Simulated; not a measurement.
Method: DFT PBE, scalar-relativistic, plane waves, PAW. Cutoff 420 eV, Γ-centred meshes of about 0.25 Å⁻¹ or finer for metals and 0.3 Å⁻¹ for insulators (2π included), Gaussian smearing. No spin polarisation.

Relaxed structures of Ta₃BiO₃, with energies over the first row. Coordination counts O atoms around Bi and Ta (those within 1.25 times the shortest such distance or 1.15 times the sum of covalent radii, 1.27 where that leaves under three; the shortest distance is added where it exceeds 1.18 times the sum of covalent radii; a slash parts the counts of unlike sites).

```
#  form                               sites  V (Å³/atom)                          coordination  ΔE (meV/atom)
1    P1  Ta 1a, 1a, 1a; Bi 1a; O 1a, 1a, 1a         16.3                 Ta 3, Bi 8 from 2.9 Å              0
2  P4mm      Ta 1a, 1a, 1b; Bi 1b; O 2c, 1a         19.2  Ta 1/4 from 2.9 Å/5, Bi 4 from 3.8 Å            136
```

A further structure, relaxed alike:

```
CELL_PARAMETERS angstrom
3.99052 -3.14715 0.00000
3.99052 3.14715 0.00000
-2.98137 0.00000 4.88989
ATOMIC_POSITIONS crystal
Ta 0.35225 0.35225 0.87118
Ta 0.74812 0.29279 0.56764
Ta 0.29279 0.74812 0.56764
Bi 0.79584 0.79584 0.05335
O 0.04388 0.49264 0.55116
O 0.49264 0.04388 0.55116
O 0.44862 0.44862 0.26577
```

**Question.** Place it among the others.

**Answer.** It is the lowest, 103 meV/atom below row 1, with space group Cm (No. 8) and 17.5 Å³/atom. Counting O atoms around Bi and Ta, this cell has Ta 3, Bi 12 from 3.3 Å and row 1 has Ta 3, Bi 8 from 2.9 Å. Ta on a site of symmetry m has 1 O at 1.97 Å, 2 O at 2.13 Å, 2 Ta at 2.86 Å, 2 Ta at 3.05 Å, 1 Bi at 3.13 Å and 2 Bi at 3.42 Å; Ta on a site of symmetry 1 is surrounded by 3 O at 1.97–2.08 Å, 2 Ta at 2.86–2.87 Å, 1 Bi at 2.87 Å, 1 Ta at 3.05 Å and 1 Bi at 3.05 Å; Bi is surrounded by 2 Ta at 2.87 Å, 3 Ta at 3.05–3.13 Å, 7 O at 3.27–3.56 Å and 2 Ta at 3.42 Å; around O on a site of symmetry 1 lie 3 Ta at 1.97–2.13 Å, 2 O at 2.80–2.82 Å, 1 O at 3.03 Å, 2 Bi at 3.27–3.44 Å and 1 Ta at 3.46 Å; 1 more site not described.

Weakly bound directions are ill-defined at this level, which has no dispersion term (P4mm), and this can change margins and order among such cells. Spin–orbit coupling, which can matter for Bi and Ta, is left out. Trial moments fell under 0.15 μB along the way in Cm and P4mm; another start might hold them. With atoms moved at random, the further cell came back. Row 1 and row 2 had no clear such test and can be saddle points. Some types were kept out of the candidates beforehand, so the set may lack a known form.

Wall time of the runs, where recorded: PBE single point (4 runs, 7 atoms), 20 to 26 s each on one thread; PBE cell relaxation (3 runs, 7 atoms), 77 s to 5.4 min each on one thread; PBE phonon run, 40 min on 3 threads. They ran on Intel Xeon 6975P-C (Granite Rapids). Launch command of the longest: `dft run input.yaml --threads 3 --pin off --max-ram 7680MiB --backend cpu --events-out ev --progress --plain --runs-dir out`. This isn't a like-for-like benchmark. The hosts were shared, so the times are rough. The program was a development build.
